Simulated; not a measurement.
Zincblende LuBi, relaxed with r2SCAN in a PAW code: it is cubic, F-43m (No. 216); conventional cell a = 6.925 Å, 41.51 Å³ an atom. Lu has 4 Bi at 3.00 Å; Bi has 4 Lu at 3.00 Å. The primitive cell holds 2 atoms in 83.01 Å³. No magnetic order. The prototype was imposed, so other structures may be more stable.

Computed values: PBE gives a gap of 1.50 eV and PBE0 (25 % exact exchange) 2.80 eV; one over PBE's mean ε∞ is 0.117. HSE06+SOC (4×4×4) gives a least gap of 1.76 eV, direct. r2SCAN's ε∞ is 7.55.

(1) Taking the gap as linear in the share of unscreened exchange, estimate the gap of the hybrid whose share is 1/ε∞.

(2) At what wavelength does absorption set in by HSE06+SOC, excitons left aside?

(3) What refractive index and reflectivity at normal incidence follow, below the gap and above the phonons?

Results:

(1) The slope is (2.80 − 1.50)/0.25 = 5.20 eV per unit share, so E_g ≈ 1.50 + 5.20 × 0.117 = 2.11 eV. The run with that share gives 2.10 eV (4×4×4 mesh), -0.01 eV from the straight line.

(2) λ = 1239.84 eV nm/E: 704 nm for the least gap. The direct edge lies in the visible range.

(3) n = √7.55 = 2.748; R = ((n − 1)/(n + 1))² = (1.748/3.748)² = 21.7 % a face.

Only the levels marked +SOC include spin-orbit coupling.

The meshes of the hybrids are coarse, so their gaps aren't converged to the digits shown.

Run times: 9 timed runs behind this (inputs of 2 atoms) took 2.6 s to 4.3 min of wall time each (median 36 s), on 2 threads of Arm Neoverse V2. Among them: PBE band structure, 4.8 s; PBE relaxation, 12 s; r2SCAN relaxation, 14 s; PBE0 single point, 51 s. Each time covers all that its run computed. The hosts were shared with other jobs. The program was a development build.
